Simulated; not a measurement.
input.yaml

```yaml
crystal:
  lattice:
    - [0.0, 1.7964878834, 1.7964878834]
    - [1.7964878834, 0.0, 1.7964878834]
    - [1.7964878834, 1.7964878834, 0.0]
  atoms:
    - { symbol: Mn, position: [0.0, 0.0, 0.0] }
hamiltonian:
  xc: blyp
  pseudopotentials:
    kind: paw
    paw:
      Mn: "pseudopotentials/Mn.paw"
basis:
  ecutwfc: 420
  fft_grid_basis: typed
kpoints:
  mp_grid: { grid: [25, 25, 25], shift: [0, 0, 0] }
magnetization:
  spin_polarized: false
scf:
  occupations: { method: fermi_dirac, width: 0.1 }
output:
  stress: true
  write_density: true
  write_potential: true
  elf: true
  volumetric_format: npy
```

Output

```
Engine: dft, aarch64-unknown-linux-gnu
Pseudopotentials: kind: paw
Pseudopotential: Mn, paw, valence charge 15, recommended cutoff 420 eV (normal) 
Functional definition: BLYP
  parameter beta = 0.0042
  parameter a = 0.04918
  parameter b = 0.132
  parameter c = 0.2533
  parameter d = 0.349
  exchange = b88_x(beta = beta)
  correlation = lyp_c(a = a, b = b, c = c, d = d)
Crystal: 1 atoms, lattice volume = 11.596 Å³
Basis set: ecut = 420 eV, 259 PW (Γ), exchange–correlation on 36×36×36 points (8 copies of the dense FFT grid, shifted against one another)
Bands: 12, of which v1, the nominal top of the filled ones, is band 8 counted from 1 (7 counted from 0)
Symmetry: 48 space group operations
Space group: Fm-3m (ITA 225), of the structure as read, at distance tolerance 2.3e-5 Å
k-points: 455 of 15625
Non-local potential: Mn, projectors of the file, l = 0: 3, l = 1: 2, l = 2: 3, l = 3: 1
PAW form: soft (Blöchl's): semilocal exchange-correlation on the pseudo side does not see the compensation charge
PAW frozen core: Mn, regenerated for the run's functional, and the local potential with it (the file was generated under x = pbe(κ = 0.804, μ = 0.2195149727645171), c = pbe(β = 0.06672455060314922))
PAW one-centre angular grid: Mn, 590 points (default); XC on 64 Gauss nodes
Initial density: superposition of atomic densities (neutral atoms: chi_scale 0, normalization atom), corrected by the library's trained network
Initial wavefunctions: pseudopotential atomic-orbital guess
Functional: x = b88, c = lyp
SCF iter   1: F=—  HF=-3906.018457 eV  |F-HF|=—  |Δ(HF+E_count)|=         —  Δρ=2.90e-2  dr2=7.28e-2  ethr=1.77e-3  ⟨swp⟩=4.4  Hψ=26409  notcnv=0
SCF iter   2: F=—  HF=-3906.003633 eV  |F-HF|=—  |Δ(HF+E_count)|=   1.48e-2  Δρ=6.01e-3  dr2=2.84e-3  ethr=4.85e-4  ⟨swp⟩=2.0  Hψ=10691  notcnv=0
SCF iter   3: F=—  HF=-3906.003413 eV  |F-HF|=—  |Δ(HF+E_count)|=   2.20e-4  Δρ=1.85e-3  dr2=2.10e-4  ethr=1.89e-5  ⟨swp⟩=1.0  Hψ=5460  notcnv=0
SCF iter   4: F=—  HF=-3906.003428 eV  |F-HF|=—  |Δ(HF+E_count)|=   1.45e-5  Δρ=9.18e-5  dr2=1.96e-7  ethr=1.40e-6  ⟨swp⟩=1.6  Hψ=6609  notcnv=0
SCF iter   5: F=—  HF=-3906.003430 eV  |F-HF|=—  |Δ(HF+E_count)|=   2.29e-6  Δρ=1.13e-5  dr2=4.94e-9  ethr=1.30e-9  ⟨swp⟩=2.0  Hψ=8911  notcnv=0
SCF iter   6: F=-3906.003430 eV  HF=-3906.003430 eV  |F-HF|=0.00e0  |Δ(HF+E_count)|=  4.87e-10  Δρ=8.12e-7  dr2=3.24e-11  ethr=3.29e-11  ⟨swp⟩=4.5  Hψ=27065  notcnv=0
the search or the solves at the SCF's close seem to have found levels that the self-consistency loop had missed (the run counts 1). By its estimate they hold under 1e-12 electrons; where the run keeps them, the occupations were computed again with them
SCF 1 converged in 6 iterations: F = -3906.003430 eV  dr2 = 3.24e-11
SCF converged after 6 iterations
Free energy (F): -3906.003430 eV
Harris-Foulkes:  -3906.003430 eV  (|F-HF|=0.00e0)
Internal energy: -3905.948088 eV  (E = F + TS)
E sigma→0 (E₀):  -3905.975759 eV
Entropy (-TS):   -0.055342 eV (-55.342 meV/atom)
Fermi energy:    19.030436 eV
--- Per-component energies (eV) ---
  E_band       = -174.121696
  E_kinetic    = 307.055627
  E_local      = -1645.614615  (includes V_loc(G=0)·N_el)
  E_nonlocal   = 236.512838
  E_hartree    = 682.801982
  E_xc         = -113.137869
  E_vxc        = -144.602272  (∫ρ·V_xc dr)
  E_paw        = -1306.407872  (= ΣΔE_a)
  E_vpaw       = -293.077504  (= ΣTr[D̂ρ^β])
  E_aug_tail   = -0.000010  (compensation charges beyond the density's cutoff)
  E_ewald      = -2067.170552
  E_core_change = 0.012382  (= ΣΔE_core)
  E_smearing   = -0.055342  (= −TS)
  E_closure    = -0.000000  (closes the sum)
  Σ components = -3906.003430   (vs F -3906.003430, Δ=0.00e0)
--- Stress (GPa, compression-positive) ---
       -8.966838       0.000000      -0.000000
        0.000000      -8.966838       0.000000
        0.000000       0.000000      -8.966838
  P = ⅓ Tr σ = -8.9668 GPa (-89.668 kbar)
--- Band table (eV; the first three rows and the last of 455) ---
  k-point 0: bands = ["-60.0393", "-28.5198", "-28.5198", "-28.5198", "11.2001", "17.9733", "17.9733", "17.9733", "19.5143", "19.5143", "40.1351", "45.2411"]
  k-point 1: bands = ["-60.0375", "-28.5295", "-28.5211", "-28.5211", "11.2642", "17.9477", "17.9931", "17.9931", "19.5042", "19.5042", "40.1155", "44.5131"]
  k-point 2: bands = ["-60.0322", "-28.5578", "-28.5248", "-28.5248", "11.4542", "17.8749", "18.0484", "18.0484", "19.4781", "19.4781", "39.9790", "43.1469"]
  k-point 454: bands = ["-59.8861", "-28.9223", "-28.8979", "-28.7397", "15.9430", "16.9258", "17.1565", "19.3589", "20.8108", "27.8184", "28.6365", "30.7339"]
```

Cost: the BLYP equation of state behind this took 4.8 s (wall time) on 2 threads (processor not recorded). The program was a development build.
